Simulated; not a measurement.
# Polymorphs of Ca2ZrSe4

Theory: DFT PBE, scalar-relativistic, plane waves, PAW. All cells share a 420 eV cutoff and Γ-centred k meshes spaced at most about 0.3 Å⁻¹ (about 0.25 or finer for metals, 2π included). No spin polarisation.

The zero of energy is the elements' standard structures at the same level; no fitted shifts are applied.

Temperature and zero-point effects are left out. Larger cells and other orderings weren't all tried, so the list isn't exhaustive. Kohn–Sham gaps at this level usually fall short of measured ones. The zero gap of I4/mmm may come from the functional, which often closes small gaps. The reference form of Se is held partly by dispersion forces, which this level lacks.

Invented guesses were relaxed alike, and ends that match in structure were merged. ΔE counts from the first row. Coordination counts Se atoms around Ca and Zr (those within 1.25 times the shortest such distance or 1.15 times the sum of covalent radii; a plus sign parts nearer from farther groups). The ends were matched against large subsets of the Crystallography Open Database and the Materials Project, so a missing match doesn't prove that a structure is unreported.

```json
{"#": "1", "reached from": "MnCu2Cl4 type (Amm2), changed on relaxing", "type and space group": "Cmmm (No. 65)", "atoms": "7", "Å³/atom": "28.6", "coordination": "Ca 6, Zr 6", "ΔE (meV/atom)": "0", "gap on mesh (eV)": "1.05", "in databases": "no match"}
{"#": "2", "reached from": "LiCo2O4 type (P-1), changed on relaxing", "type and space group": "P2/m (No. 10)", "atoms": "7", "Å³/atom": "26.8", "coordination": "Ca 6, Zr 6", "ΔE (meV/atom)": "125", "gap on mesh (eV)": "0.08", "in databases": "no match"}
{"#": "3", "reached from": "Sr2HfO4 type (I4/mmm)", "type and space group": "I4/mmm (No. 139)", "atoms": "7", "Å³/atom": "28.6", "coordination": "Ca 1+4, Zr 6", "ΔE (meV/atom)": "273", "gap on mesh (eV)": "0.00", "in databases": "no match"}
```

The lowest: Space group Cmmm (No. 65), orthorhombic, a = 8.518 Å, b = 11.709 Å, c = 4.009 Å. Ca has 6 Se at 2.93–2.94 Å; Zr has 6 Se at 2.73–2.74 Å; Se on a site of symmetry m2m is surrounded by 1 Zr at 2.73 Å and 4 Ca at 2.93 Å; Se on a site of symmetry 2mm is surrounded by 2 Zr at 2.74 Å and 2 Ca at 2.94 Å. Its energy over the elements is −1.724 eV/atom. Whether it is stable depends on the other phases of the system, which aren't compared here. An observed structure of this formula, if there is one, may be missing.

```
Ca Zr Se
1.0
     4.25914   -5.85458    0.00000
     4.25914    5.85458    0.00000
     0.00000    0.00000    4.00882
Ca Zr Se
2 1 4
Direct
  0.50000 0.00000 0.50000
  0.00000 0.50000 0.50000
  0.00000 0.00000 0.00000
  0.76708 0.23292 0.00000
  0.22002 0.22002 0.50000
  0.77998 0.77998 0.50000
  0.23292 0.76708 0.00000
```

The second: Space group P2/m (No. 10), monoclinic, a = 6.820 Å, b = 4.074 Å, c = 7.047 Å, β = 106.8°. Ca on its first site has 6 Se at 2.94–3.02 Å; around Ca on its second site lie 6 Se at 2.89–2.90 Å; Zr is surrounded by 2 Se at 2.63 Å and 4 Se at 2.79 Å; Se on its first site has 2 Zr at 2.79 Å and 3 Ca at 2.90–3.02 Å; 1 more site not described. Counting Se atoms around Ca and Zr, the first and the second both have Ca 6, Zr 6. Cells relaxed within their symmetry can be saddle points.

```cif
data_structure
_symmetry_space_group_name_H-M 'P 1'
_symmetry_Int_Tables_number 1
_cell_length_a 6.8205
_cell_length_b 4.0738
_cell_length_c 7.0472
_cell_angle_alpha 90.000
_cell_angle_beta 106.775
_cell_angle_gamma 90.000
_cell_volume 187.47
loop_
_atom_site_label
_atom_site_type_symbol
_atom_site_fract_x
_atom_site_fract_y
_atom_site_fract_z
_atom_site_occupancy
Ca1 Ca 0.50000 0.00000 0.50000 1
Ca2 Ca 0.50000 0.50000 0.00000 1
Zr1 Zr 0.00000 0.00000 0.00000 1
Se1 Se 0.21911 0.50000 0.24033 1
Se2 Se 0.78089 0.50000 0.75967 1
Se3 Se 0.76214 0.00000 0.23482 1
Se4 Se 0.23786 0.00000 0.76518 1
```

Some types were kept out of the candidates beforehand, so the set may lack a known form.
